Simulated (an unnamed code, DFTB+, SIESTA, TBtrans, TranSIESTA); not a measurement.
**N2 in line between two C chains (relaxed at zero bias, lead layers held): electron transport**

A study of how the conductance of N2 in line between two C chains (relaxed at zero bias, lead layers held) changes with the level of theory. The current runs along the third cell vector; the first and last atoms are layers of the leads.

Calculated with SIESTA 5.4.2, the unnamed code, TranSIESTA 5.4.2, TBtrans 5.4.2 and DFTB+ 25.1 with libNEGF; PBE, numerical atomic orbitals (DZP), PseudoDojo norm-conserving files converted to PSML; other levels are named step by step, in the first sound run; inputs show where later runs differ.

Report form: the programs' logs are mostly left out.

## Step 1: Set-up

The cell holds 18 atoms: 16 C and 2 N. Its edges and angles: a = 9.000 Å, b = 9.000 Å, c = 22.852 Å, α = 90.0°, β = 90.0°, γ = 90.0°. Regions: left electrode layer, 6 atoms (6 C); scattering region, 6 atoms (4 C and 2 N); right electrode layer, 6 atoms (6 C). Vacuum lies along a and b. The structure's axis is c.

## Step 2: Relaxation with the leads held

The cell was put together by a script, and a conductance hangs on how the channel binds, so the channel relaxes first, in a cell of fixed length. The input lists the atoms that are held; the electrode layers are among them, since they must match the electrode run.

The input, RELAX.fdf:

```
SystemLabel RELAX
NumberOfAtoms 18
NumberOfSpecies 2
%block ChemicalSpeciesLabel
  1 6 C
  2 7 N
%endblock ChemicalSpeciesLabel
LatticeConstant 1.0 Ang
%block LatticeVectors
  9.000000 0.000000 0.000000
  0.000000 9.000000 0.000000
  0.000000 0.000000 22.851800
%endblock LatticeVectors
AtomicCoordinatesFormat Ang
%block AtomicCoordinatesAndAtomicSpecies
  4.500000 4.500000 0.640000 1
  4.500000 4.500000 1.920000 1
  4.500000 4.500000 3.200000 1
  4.500000 4.500000 4.480000 1
  4.500000 4.500000 5.760000 1
  4.500000 4.500000 7.040000 1
  4.500000 4.500000 8.320000 1
  4.500000 4.500000 9.600000 1
  4.500000 4.500000 10.855900 2
  4.500000 4.500000 11.995900 2
  4.500000 4.500000 13.251800 1
  4.500000 4.500000 14.531800 1
  4.500000 4.500000 15.811800 1
  4.500000 4.500000 17.091800 1
  4.500000 4.500000 18.371800 1
  4.500000 4.500000 19.651800 1
  4.500000 4.500000 20.931800 1
  4.500000 4.500000 22.211800 1
%endblock AtomicCoordinatesAndAtomicSpecies
XC.Functional GGA
XC.Authors PBE
PAO.BasisSize DZP
PAO.EnergyShift 0.01 Ry
PAO.SplitNorm 0.15
Mesh.Cutoff 300 Ry
ElectronicTemperature 800 K
Spin non-polarized
MaxSCFIterations 100
SCF.MustConverge false
SCF.DM.Tolerance 0.0002
SCF.H.Tolerance 0.002 eV
SCF.Mixer.Method Pulay
SCF.Mixer.Weight 0.1
SCF.Mixer.History 10
WriteMullikenPop 1
%block kgrid.MonkhorstPack
  1 0 0 0.0
  0 1 0 0.0
  0 0 4 0.0
%endblock kgrid.MonkhorstPack
Diag.ParallelOverK true
MD.TypeOfRun Broyden
MD.Steps 40
MD.MaxForceTol 0.05 eV/Ang
MD.MaxDispl 0.15 Ang
Geometry.Must.Converge false
WriteForces true
WriteMDXmol true
%block Geometry.Constraints
  atom [1 -- 6]
  atom [13 -- 18]
%endblock Geometry.Constraints
```

Run with:

```console
> OMP_NUM_THREADS=1 siesta RELAX.fdf > relax.out
```

Step by step:

```
step  energy less that of the first step (eV)
   1                                   0.0000
   2                                  11.4756
   3                                   0.6887
   4                                  -0.1829
   5                                  -0.3169
   6                                  -0.3678
   7                                  -0.3685
   8                                  -0.3686
```

The atoms that moved most (Å):

```
atom     dx     dy      dz  length
  N9  0.000  0.000  -0.035   0.035
 N10  0.000  0.000   0.035   0.035
```

Numbers from this step:

| Property | Result |
| --- | --- |
| free energy | -3159.0768 eV |
| Fermi energy | -4.498 eV |
| orbitals | 234 |
| largest force component on a free atom | 0.04147 eV/Å |
| geometry steps | 9 |

The path lists 8 of the run's 9 geometries; the energy of the last one is missing from the table. From the first geometry to the last the energy changes by -0.369 eV.

## Step 3: The same cell by plane waves

This step: PBE, plane waves with PAW; transmission by layers (unnamed code).

Plane waves have no basis tied to the atoms, so this run checks the orbital bases from outside. It uses PAW potentials and a periodic cell whose end atoms stand for the leads. Level: PBE, plane waves with PAW; transmission by layers.

The input, input.yaml:

```yaml
crystal:
  lattice:
    - [9.0, 0.0, 0.0]
    - [0.0, 9.0, 0.0]
    - [0.0, 0.0, 22.8518]
  atoms:
    - { symbol: C, position: [0.5000000001, 0.5000000001, 0.0280065465] }
    - { symbol: C, position: [0.5000000001, 0.5000000001, 0.0840196396] }
    - { symbol: C, position: [0.5000000001, 0.5000000001, 0.1400327327] }
    - { symbol: C, position: [0.5000000001, 0.5000000001, 0.1960458257] }
    - { symbol: C, position: [0.5000000001, 0.5000000001, 0.2520589188] }
    - { symbol: C, position: [0.5000000001, 0.5000000001, 0.3080720119] }
    - { symbol: C, position: [0.5000000001, 0.5000000001, 0.3642262936] }
    - { symbol: C, position: [0.5000000001, 0.5000000001, 0.420267849] }
    - { symbol: "N", position: [0.5000000001, 0.5000000001, 0.4735408647] }
    - { symbol: "N", position: [0.5000000001, 0.5000000001, 0.526459058] }
    - { symbol: C, position: [0.5000000001, 0.5000000001, 0.5797323082] }
    - { symbol: C, position: [0.5000000001, 0.5000000001, 0.6357736057] }
    - { symbol: C, position: [0.5000000001, 0.5000000001, 0.6919279883] }
    - { symbol: C, position: [0.5000000001, 0.5000000001, 0.7479410814] }
    - { symbol: C, position: [0.5000000001, 0.5000000001, 0.8039541744] }
    - { symbol: C, position: [0.5000000001, 0.5000000001, 0.8599672675] }
    - { symbol: C, position: [0.5000000001, 0.5000000001, 0.9159803606] }
    - { symbol: C, position: [0.5000000001, 0.5000000001, 0.9719934536] }
kpoints:
  mp_grid: { grid: [1, 1, 3] }
hamiltonian:
  xc: pbe
scf:
  occupations: { method: fermi_dirac, width: 0.05 }
output:
  transmission:
    leads: [[0, 1]]
    e_range: [-2.0, 2.0]
    de: 0.05
    kmesh: [1, 1]
    reduced_basis: true
  write_potential: true
  write_density: true
  volumetric_format: npy
```

Run with:

```console
> dft run input.yaml --threads 1 --pin off --max-ram 4096MiB --backend cpu --events-out ev --progress --plain --runs-dir out
```

Wall time 60 s (1 thread); peak memory 1.4 GiB.

This step gave:

```yaml
free_energy: -4764.7695 eV
transmission_at_the_fermi_level: 1.847
```

One spin. Table of transmission by energy, zero at the Fermi level:

```
energy (eV)  transmission
     -2.000          1.83
     -1.800          1.83
     -1.600          1.83
     -1.400          1.84
     -1.200          1.84
     -1.000          1.85
     -0.800          1.85
     -0.600          1.85
     -0.450          1.85
     -0.400          1.85
     -0.200          1.85
      0.000          1.85
      0.200          1.84
      0.400          1.83
      0.600          1.81
      0.800          1.80
      1.000          1.78
      1.200          1.76
      1.400          1.74
      1.600          1.73
      1.800          1.71
      2.000          1.69
```

One spin. The open channels of the lead stays at 2 for energy from -2 to 2 eV.

The transmission at the Fermi level is 1.85.

## Step 4: The electrode

This step: PBE, numerical atomic orbitals (DZP), PseudoDojo norm-conserving files converted to PSML; periodic bulk run (SIESTA 5.4.2).

System of this step: principal layer of the lead. The cell holds 6 atoms: 6 C. Its edges and angles: a = 9.000 Å, b = 9.000 Å, c = 7.680 Å, α = 90.0°, β = 90.0°, γ = 90.0°. Vacuum lies along a and b. The structure's axis is c.

First the electrode alone: a periodic run of one principal layer, saved for the self-energies. Its Fermi level is the reference for all that follows.

The input, ELEC.fdf:

```
SystemLabel ELEC
NumberOfAtoms 6
NumberOfSpecies 2
%block ChemicalSpeciesLabel
  1 6 C
  2 7 N
%endblock ChemicalSpeciesLabel
LatticeConstant 1.0 Ang
%block LatticeVectors
  9.000000 0.000000 0.000000
  0.000000 9.000000 0.000000
  0.000000 0.000000 7.680000
%endblock LatticeVectors
AtomicCoordinatesFormat Ang
%block AtomicCoordinatesAndAtomicSpecies
  4.500000 4.500000 0.640000 1
  4.500000 4.500000 1.920000 1
  4.500000 4.500000 3.200000 1
  4.500000 4.500000 4.480000 1
  4.500000 4.500000 5.760000 1
  4.500000 4.500000 7.040000 1
%endblock AtomicCoordinatesAndAtomicSpecies
XC.Functional GGA
XC.Authors PBE
PAO.BasisSize DZP
PAO.EnergyShift 0.01 Ry
PAO.SplitNorm 0.15
Mesh.Cutoff 300 Ry
ElectronicTemperature 300 K
Spin non-polarized
MaxSCFIterations 200
SCF.MustConverge true
SCF.DM.Tolerance 0.0001
SCF.H.Tolerance 0.001 eV
SCF.Mixer.Method Pulay
SCF.Mixer.Weight 0.1
SCF.Mixer.History 10
WriteMullikenPop 1
%block kgrid.MonkhorstPack
  1 0 0 0.0
  0 1 0 0.0
  0 0 40 0.0
%endblock kgrid.MonkhorstPack
Diag.ParallelOverK true
TS.HS.Save true
```

Run with:

```console
> OMP_NUM_THREADS=1 siesta ELEC.fdf > dzp.lead.out
```

This step gave:

| Property | Result |
| --- | --- |
| free energy | -974.2670 eV |
| Fermi energy | -4.848 eV |
| orbitals | 78 |
| largest coupling past the next principal layer | 0 eV |

SIESTA lists orbital radii in bohr. The longest on the lead's atoms, 5.44 bohr, is 2.88 Å, so two such orbitals overlap up to 5.75 Å; the nearest atoms of layers two apart are 8.96 Å apart. The projectors of the pseudopotentials let the Hamiltonian reach a little farther than the overlap.

The open system couples each principal layer to its neighbours alone. The stored Hamiltonian has no element past the next layer.

## Step 5: The junction at zero bias, case PBE, DZP

This step: PBE, numerical atomic orbitals (DZP), PseudoDojo norm-conserving files converted to PSML; open system by non-equilibrium Green functions (TranSIESTA 5.4.2).

System of this step: N2 in line between two C chains as built, then relaxed. The cell holds 18 atoms: 16 C and 2 N. Its edges and angles: a = 9.000 Å, b = 9.000 Å, c = 22.852 Å, α = 90.0°, β = 90.0°, γ = 90.0°. Regions: left electrode layer, 6 atoms (6 C); scattering region, 6 atoms (4 C and 2 N); right electrode layer, 6 atoms (6 C). Vacuum lies along a and b. The structure's axis is c.

Now the junction itself. A periodic cycle gives a start, then the density is found from Green functions with open boundaries, summed on a complex contour that starts below the deepest valence shell.

The input, DEV.fdf:

```
SystemLabel DEV
NumberOfAtoms 18
NumberOfSpecies 2
%block ChemicalSpeciesLabel
  1 6 C
  2 7 N
%endblock ChemicalSpeciesLabel
LatticeConstant 1.0 Ang
%block LatticeVectors
  9.000000 0.000000 0.000000
  0.000000 9.000000 0.000000
  0.000000 0.000000 22.851800
%endblock LatticeVectors
AtomicCoordinatesFormat Ang
%block AtomicCoordinatesAndAtomicSpecies
  4.500000 4.500000 0.640000 1
  4.500000 4.500000 1.920000 1
  4.500000 4.500000 3.200000 1
  4.500000 4.500000 4.480000 1
  4.500000 4.500000 5.760000 1
  4.500000 4.500000 7.040000 1
  4.500000 4.500000 8.323226 1
  4.500000 4.500000 9.603877 1
  4.500000 4.500000 10.821261 2
  4.500000 4.500000 12.030537 2
  4.500000 4.500000 13.247927 1
  4.500000 4.500000 14.528571 1
  4.500000 4.500000 15.811800 1
  4.500000 4.500000 17.091800 1
  4.500000 4.500000 18.371800 1
  4.500000 4.500000 19.651800 1
  4.500000 4.500000 20.931800 1
  4.500000 4.500000 22.211800 1
%endblock AtomicCoordinatesAndAtomicSpecies
XC.Functional GGA
XC.Authors PBE
PAO.BasisSize DZP
PAO.EnergyShift 0.01 Ry
PAO.SplitNorm 0.15
Mesh.Cutoff 300 Ry
ElectronicTemperature 300 K
Spin non-polarized
MaxSCFIterations 200
SCF.MustConverge true
SCF.DM.Tolerance 0.002
SCF.H.Tolerance 0.03 eV
TS.SCF.DM.Tolerance 0.0001
TS.SCF.H.Tolerance 2.205e-04 Ry
SCF.Mixer.Method Pulay
SCF.Mixer.Weight 0.1
SCF.Mixer.History 10
WriteMullikenPop 1
%block kgrid.MonkhorstPack
  1 0 0 0.0
  0 1 0 0.0
  0 0 7 0.0
%endblock kgrid.MonkhorstPack
%block TS.Elecs
  Left
  Right
%endblock TS.Elecs
%block TS.Elec.Left
  HS ELEC.TSHS
  chemical-potential Left
  semi-inf-direction -A3
  electrode-position 1
  bulk true
  Eta 0.0001 eV
  Out-of-core true
  tbt.Out-of-core false
%endblock TS.Elec.Left
%block TS.Elec.Right
  HS ELEC.TSHS
  chemical-potential Right
  semi-inf-direction +A3
  electrode-position end -1
  bulk true
  Eta 0.0001 eV
  Out-of-core true
  tbt.Out-of-core false
%endblock TS.Elec.Right
%block TS.ChemPots
  Left
  Right
%endblock TS.ChemPots
%block TS.ChemPot.Left
  mu V/2
  contour.eq
    begin
      C-Left
      T-Left
    end
%endblock TS.ChemPot.Left
%block TS.Contour.C-Left
  part circle
  from -40.0 eV + V/2 to -10 kT + V/2
  points 25
  method g-legendre
%endblock TS.Contour.C-Left
%block TS.Contour.T-Left
  part tail
  from prev to inf
  points 10
  method g-fermi
%endblock TS.Contour.T-Left
%block TS.ChemPot.Right
  mu -V/2
  contour.eq
    begin
      C-Right
      T-Right
    end
%endblock TS.ChemPot.Right
%block TS.Contour.C-Right
  part circle
  from -40.0 eV - V/2 to -10 kT - V/2
  points 25
  method g-legendre
%endblock TS.Contour.C-Right
%block TS.Contour.T-Right
  part tail
  from prev to inf
  points 10
  method g-fermi
%endblock TS.Contour.T-Right
TS.Elecs.Neglect.Principal true
TS.Contours.Eq.Pole 2.5 eV
%block TS.Contours.nEq
  neq
%endblock TS.Contours.nEq
%block TS.Contour.nEq.neq
  part line
  from -|V|/2 - 5 kT to |V|/2 + 5 kT
  delta 0.02 eV
  method mid-rule
%endblock TS.Contour.nEq.neq
Diag.ParallelOverK true
SaveElectrostaticPotential true
DM.UseSaveDM true
SolutionMethod transiesta
TS.Voltage 0 eV
TS.SCF.dQ.Converge false
TS.Contours.nEq.Eta 0.005 eV
```

Run with:

```console
> OMP_NUM_THREADS=1 siesta DEV.fdf > dzp.scf0.out
```

Numbers from this step:

```yaml
orbitals: 234
excess_charge_of_the_open_region: 0.0107 e
```

The open region is not held to a fixed charge; it ends 0.011 electron over neutrality, which is small.

## Step 6: Transmission at zero bias, case PBE, DZP

This step: PBE, numerical atomic orbitals (DZP), PseudoDojo norm-conserving files converted to PSML; open system by non-equilibrium Green functions (TBtrans 5.4.2).

T(E) comes from the Green function of the saved Hamiltonian with both leads attached, energy by energy.

The input, TBT.fdf:

```
TS.Voltage 0 eV
%block TBT.k
  1 0 0 0.0
  0 1 0 0.0
  0 0 1 0.0
%endblock TBT.k
%block TBT.Contour.line
  from -2.0125 eV to 2.0125 eV
  delta 0.025 eV
  method mid-rule
%endblock TBT.Contour.line
TBT.T.Bulk true
TBT.DOS.Gf true
TBT.T.Eig 3
TBT.Elecs.Eta 0.0001 eV
TBT.DOS.A true
TBT.Current.Orb true
%include DEV.fdf
```

Run with:

```console
> OMP_NUM_THREADS=1 tbtrans TBT.fdf > dzp.tbt0.out
```

This step gave:

```yaml
transmission_at_the_fermi_level: 1.820
open_channels_of_the_lead: 2.000
conductance: 1.820 G₀
thermopower: 0.1675 μV/K
```

One spin. Transmission against energy, zero at the Fermi level:

```
energy (eV)  transmission
     -2.000          1.87
     -1.800          1.87
     -1.600          1.86
     -1.400          1.86
     -1.200          1.86
     -1.000          1.85
     -0.800          1.85
     -0.600          1.84
     -0.400          1.84
     -0.200          1.83
      0.000          1.82
      0.200          1.81
      0.400          1.80
      0.600          1.79
      0.800          1.78
      1.000          1.77
      1.200          1.76
      1.400          1.75
      1.600          1.74
      1.800          1.73
      2.000          1.72
```

Mulliken DOS an atom, one spin over height of the atomic layer and energy from the Fermi level.

Ten even steps from '_' (0.063 states/eV) to '@' (0.126 states/eV), each cell a mean:
```
__==____==__
__==____==__
__==____==__
..==....==..
..==....==..
::==....==::
::==....==::
--==....==--
--==....==--
==--....--==
++--....--++
++--....--++
**--....--**
**--....--**
##--....--##
##==::::==##
%%==::::==%%
%%==::::==%%
%%==::::==%%
@@==::::==@@
@@==::::==@@
@@==::::==@@
```
Columns: height of the atomic layer (Å) from 8.32 to 14.5; rows upwards: energy from the Fermi level (eV) from -2 to 2.

One spin. The open channels of the lead stays at 2.00 for energy from -2 to 2 eV.

One spin; device region. The density of states, device by energy, zero at the Fermi level; read off at these points:

```
energy (eV)  density of states, device (states/eV)
       -2.0                                  0.598
       -1.9                                  0.594
       -1.8                                  0.590
       -1.7                                  0.586
       -1.6                                  0.582
       -1.5                                  0.578
       -1.4                                  0.574
       -1.3                                  0.570
       -1.2                                  0.566
       -1.1                                  0.562
       -1.0                                  0.558
       -0.9                                  0.554
       -0.8                                  0.550
       -0.7                                  0.546
       -0.6                                  0.542
       -0.5                                  0.538
       -0.4                                  0.534
       -0.3                                  0.530
       -0.2                                  0.526
       -0.1                                  0.521
        0.0                                  0.517
        0.1                                  0.513
        0.2                                  0.509
        0.3                                  0.505
        0.4                                  0.501
        0.5                                  0.497
        0.6                                  0.493
        0.7                                  0.489
        0.8                                  0.485
        0.9                                  0.481
        1.0                                  0.478
        1.1                                  0.474
        1.2                                  0.470
        1.3                                  0.467
        1.4                                  0.463
        1.5                                  0.460
        1.6                                  0.456
        1.7                                  0.453
        1.8                                  0.450
        1.9                                  0.447
        2.0                                  0.444
```

Eigenchannel transmission, channel 1 = channel 2 against energy, zero at the Fermi level:

energy (eV), eigenchannel transmission, channel 1 = channel 2 and a bar from the least value:
```
   -2.000      0.933 ##############################
   -1.900      0.933 ##############################
   -1.800      0.933 ##############################
   -1.700      0.932 ##############################
   -1.600      0.932 ##############################
   -1.500      0.931 #############################
   -1.400      0.931 #############################
   -1.300      0.930 #############################
   -1.200      0.929 #############################
   -1.100      0.928 ############################
   -1.000      0.927 ############################
   -0.900      0.926 ###########################
   -0.800      0.924 ###########################
   -0.700      0.923 ##########################
   -0.600      0.921 #########################
   -0.500      0.920 #########################
   -0.400      0.918 ########################
   -0.300      0.916 #######################
   -0.200      0.914 #######################
   -0.100      0.912 ######################
    0.000      0.910 #####################
    0.100      0.908 ####################
    0.200      0.906 ###################
    0.300      0.904 ##################
    0.400      0.901 #################
    0.500      0.899 #################
    0.600      0.896 ################
    0.700      0.894 ###############
    0.800      0.891 ##############
    0.900      0.889 ############
    1.000      0.886 ###########
    1.100      0.884 ##########
    1.200      0.881 #########
    1.300      0.878 ########
    1.400      0.875 #######
    1.500      0.872 ######
    1.600      0.870 #####
    1.700      0.867 ####
    1.800      0.864 ##
    1.900      0.861 #
    2.000      0.858
```

The conductance is 1.82 G0. The largest eigenchannels at the Fermi level pass 0.91 and 0.91. By hand: With G0 = 2e²/h = 77.48 µS, G = 1.82 × 77.48 µS = 141 µS, a resistance of 7.09 kΩ. The shot noise follows from the channels: F = ΣT(1 − T)/ΣT = 0.164 / 1.82 = 0.090.

## Step 7: The junction at zero bias, case basis SZ

This step: PBE, numerical atomic orbitals (SZ), PseudoDojo norm-conserving files converted to PSML; open system by non-equilibrium Green functions (TranSIESTA 5.4.2).

Changed here: basis SZ. A smaller basis is cheaper as a rule and a larger one more complete; the conductance shows what that is worth. The electrode was run again at this level first.

Edit DEV.fdf of step 5 so:

```diff
@@ -36,3 +36,3 @@
 XC.Authors PBE
-PAO.BasisSize DZP
+PAO.BasisSize SZ
 PAO.EnergyShift 0.01 Ry
```

Run with:

```console
> OMP_NUM_THREADS=1 siesta DEV.fdf > szp.scf0.out
```

This step gave:

```
orbitals                         : 72
excess charge of the open region : 5.92e-4 e
```

The open region is not held to a fixed charge; it ends 5.9e-4 electron over neutrality, which is small.

(Continued in part 2 of 3.)

[Logs are printed without paths, hosts, clocks, repeated set-up lines and the standing remarks that a program may print on its own settings, such as how far it seeks lower states.]

[Hosts, paths, dates, database ids (printed as entryN), source tags and the programs' standing remarks are cut or masked in the printed files.]
